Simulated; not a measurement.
Theory: DFT PBE, scalar-relativistic, plane waves, PAW. Cutoff 420 eV, Γ-centred meshes of about 0.25 Å⁻¹ or finer for metals and 0.3 Å⁻¹ for insulators (2π included), Gaussian smearing. No spin polarisation.

These are static total energies at zero pressure.

Two relaxed structures of HfTe3W3:

A.

```
Hf Te W
1.0
     8.56923    0.00000    0.00000
    -4.28461    7.42117    0.00000
     0.00000    0.00000    4.69328
Hf Te W
2 6 6
Direct
  0.66667 0.33333 0.25000
  0.33333 0.66667 0.75000
  0.10698 0.42828 0.25000
  0.57172 0.67869 0.25000
  0.32131 0.89302 0.25000
  0.42828 0.32131 0.75000
  0.67869 0.10698 0.75000
  0.89302 0.57172 0.75000
  0.85782 0.06337 0.25000
  0.93663 0.79446 0.25000
  0.20554 0.14217 0.25000
  0.06337 0.20554 0.75000
  0.79446 0.85782 0.75000
  0.14217 0.93663 0.75000
```

B.

```
Hf Te W
1.0
     4.78855    0.00000    0.00000
     0.00000    4.78855    0.00000
     0.00000    0.00000    7.98062
Hf Te W
1 3 3
Direct
  0.50000 0.50000 0.01709
  0.50000 0.50000 0.63340
  0.50000 0.00000 0.21227
  0.00000 0.50000 0.21227
  0.00000 0.00000 0.99032
  0.50000 0.00000 0.83375
  0.00000 0.50000 0.83375
```

Question: Which form is favoured at zero pressure, and by what margin per atom?

Answer: A is lower, by 121 meV/atom. A has space group P6_3/m (No. 176), 21.3 Å³/atom and no gap on its mesh; B has space group P4mm (No. 99), 26.1 Å³/atom and no gap. Counting Te atoms around Hf and W (those within 1.25 times the shortest such distance or 1.15 times the sum of covalent radii; a plus sign parts nearer from farther groups; a slash parts the counts of unlike sites), A has Hf 6+3, W 4 and B has Hf 5, W 3/4. Even the lower one lies +0.21 eV/atom against the reference forms of the elements (uncorrected), so neither is stable at this level. In A, Hf is surrounded by 6 Te at 3.08 Å, 3 W at 3.44 Å and 3 Te at 3.44 Å; Te is surrounded by 4 W at 2.77–2.97 Å, 2 Hf at 3.08 Å, 1 Hf at 3.44 Å and 4 Te at 3.45–3.55 Å; around W lie 6 W at 2.71–2.82 Å, 4 Te at 2.77–2.97 Å and 1 Hf at 3.44 Å. In B, Hf is surrounded by 4 W at 2.81 Å, 4 Te at 2.86 Å, 1 Te at 3.06 Å and 4 W at 3.39 Å; Te on a site of symmetry 4mm has 4 W at 2.88 Å and 1 Hf at 3.06 Å; W on a site of symmetry 4mm is surrounded by 4 W at 2.70 Å, 4 Te at 2.98 Å and 4 Hf at 3.39 Å; 2 more sites not described. Both come from trial cells of a structure search.

Weakly bound directions are ill-defined at this level, which has no dispersion term (P4mm), and this can change margins and order among such cells. Spin–orbit coupling, which can matter for Hf, Te and W, is left out. Cells relaxed within their symmetry can be saddle points.

Cost: of two of the runs behind this (PBE cell relaxation; inputs of 7 to 14 atoms), the shorter took 12 min of wall time and the longer 13 min, on one thread of Intel Xeon at 2.5 GHz (Skylake/Cascade Lake). Launch command: `dft run input.yaml --threads 1 --pin off --max-ram 2560MiB --backend cpu --events-out ev --progress --plain --runs-dir out`. The hosts were shared, so the times are rough. The program was a development build.
